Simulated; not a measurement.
The guess for InSbO₂ was proposed by analogy with related compounds (P4mm, No. 99). Its size is a guess.

```
In Sb O
1.0
     3.85000    0.00000    0.00000
     0.00000    3.85000    0.00000
     0.00000    0.00000    4.75000
In Sb O
1 1 2
Cartesian
  0.0000 0.0000 1.3300
  1.9250 1.9250 3.7525
  0.0000 1.9250 0.0000
  1.9250 0.0000 0.0000
```

The calculation used an electronic-structure code, DFT PBE, scalar-relativistic, plane waves, PAW. Cutoff 420 eV, Gaussian smearing, Γ-centred meshes. Cell and atoms relax first on a coarse mesh, the cell is then made exact in the group found at 0.06 to 0.08 Å, and last on a converged mesh; the steps can't lower the symmetry of their start. No spin polarisation.

A guess keeps its type if space group and coordination stay and the shape of the cell changes little (axis ratios within about 15 %, angles within 6°); the volume may change.

Problem. Will the relaxed cell still be of the starting type?

Solution. It keeps its type. The symmetry stays P4mm (No. 99). The volume per atom grows by 4.0 %, from 17.6 to 18.3 Å³. The shortest distance goes from 2.17 Å (Sb–O) to 2.16 Å (Sb–O). The ratio c/a of the conventional cell changes by a factor of 1.07. Counting neighbours within 15 % of an atom's shortest distance, the start has In 4, O 4, Sb 4 and the end In 4, O 4, Sb 4.

The zero of energy is the elements' standard structures at the same level (O₂ as a molecule); no fitted shifts are applied.

Problem. At what energy does it end?

Solution. −1.052 eV/atom.

The last run used a 10×10×8 mesh (in the run's order of axes) for its 4-atom cell and Gaussian smearing of 0.02 eV. No dispersion correction is applied, so the spacing and binding between layers, chains or molecules are poorly described. Spin–orbit coupling, which can matter for Sb, is left out. Symmetry constrained the relaxation, so the result can be a saddle point. Another cell of the same search, in Cmcm, lies 103 meV/atom lower, so this cell isn't the stable form at this level.

Cost: 3 of the runs behind this (PBE cell relaxation; inputs of 4 to 24 atoms) needed 5.2 s to 4.8 min of wall time each, on 1 to 4 threads of AMD EPYC 9R45 (Zen 5). Launch command of the longest: `dft run input.yaml --threads 4 --pin off --max-ram 10240MiB --backend cpu --events-out ev --progress --plain --runs-dir out`. The hosts were shared with other jobs. The program was a development build.
